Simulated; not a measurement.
## CsMgPO4: ¹⁷O NMR of the central transition

Cell: a COD entry, its atoms then relaxed with PBE in this cell.

```cif
data_CsMgPO4
_symmetry_space_group_name_H-M 'P2_1/c'
_symmetry_Int_Tables_number 14
_cell_length_a 5.5034
_cell_length_b 8.9550
_cell_length_c 10.9927
_cell_angle_alpha 90.000
_cell_angle_beta 119.354
_cell_angle_gamma 90.000
loop_
_atom_site_label
_atom_site_type_symbol
_atom_site_symmetry_multiplicity
_atom_site_Wyckoff_symbol
_atom_site_fract_x
_atom_site_fract_y
_atom_site_fract_z
Cs Cs 4 e 0.5428 0.9969 0.7902
Mg Mg 4 e 0.1604 0.8182 0.4198
P P 4 e 0.8246 0.7036 0.0850
O13 O 4 e 0.5287 0.7620 0.9793
O17 O 4 e 0.8980 0.7579 0.2327
O21 O 4 e 0.0370 0.7671 0.0436
O25 O 4 e 0.8308 0.5317 0.0829
```

One atom of each set is listed.

Level of theory: DFT, PBEsol, plane waves and PAW, scalar-relativistic, 420 eV cutoff, Γ-centred 4×3×2 k-points, Fermi–Dirac smearing 0.02 eV.

¹⁷O has I = 5/2 and Q = -25.58 mb (Pyykkö 2018); at 23.5 T its Larmor frequency is ν₀ = 135.7 MHz. Only the quadrupole interaction is simulated: positions count from each site's isotropic chemical shift, and J coupling is left out, as are shift anisotropy and dipolar coupling, which fast spinning averages.

Q: What does the ¹⁷O spectrum (fast magic-angle spinning) show for each site?

A: 

```
site                                                          first shell  C_Q (MHz)     η  P_Q (MHz)  δ_QIS (ppm)  breadth (kHz)
 O13       1 P at 1.56 Å, 1 Mg at 1.94 Å, angle 132°; also 1 Cs at 2.98 Å      -5.34  0.08       5.35        -9.33           2.78
 O17  1 P at 1.55 Å, 1 Mg at 1.92 Å, angle 152°; also 2 Cs at 3.19–3.26 Å      -5.51  0.11       5.52        -9.94           2.98
 O21       1 P at 1.55 Å, 1 Mg at 1.95 Å, angle 129°; also 1 Cs at 3.00 Å      -5.26  0.08       5.27        -9.04           2.69
 O25                            1 P at 1.54 Å, 1 Mg at 1.91 Å, angle 180°      -5.57  0.01       5.57        -10.1           2.96
```

δ_QIS = −(ν_Q²/30ν₀²)[I(I+1) − 3/4](1 + η²/3) × 10⁶ ppm with ν_Q = 3|C_Q|/[2I(2I−1)]; it falls as 1/B₀² in ppm, and the breadth as 1/B₀ in kHz.

At O13, O17 and O21 V_zz points along the shorter of its two bonds, to P (within 5°) in each case. At O25 V_zz points along the line of its two bonds (within 1°).

The database positions were far from equilibrium, so the relaxed structure may not be the compound's real one.

The run behind this (28 atoms in its input) took 39 s of wall time on one thread of Intel Xeon 6975P-C (Granite Rapids). Launch command: `dft run input.yaml --threads 1 --pin off --max-ram 3072MiB --backend cpu --events-out ev --progress --plain --runs-dir out`. The host was shared, and the program was a development build.
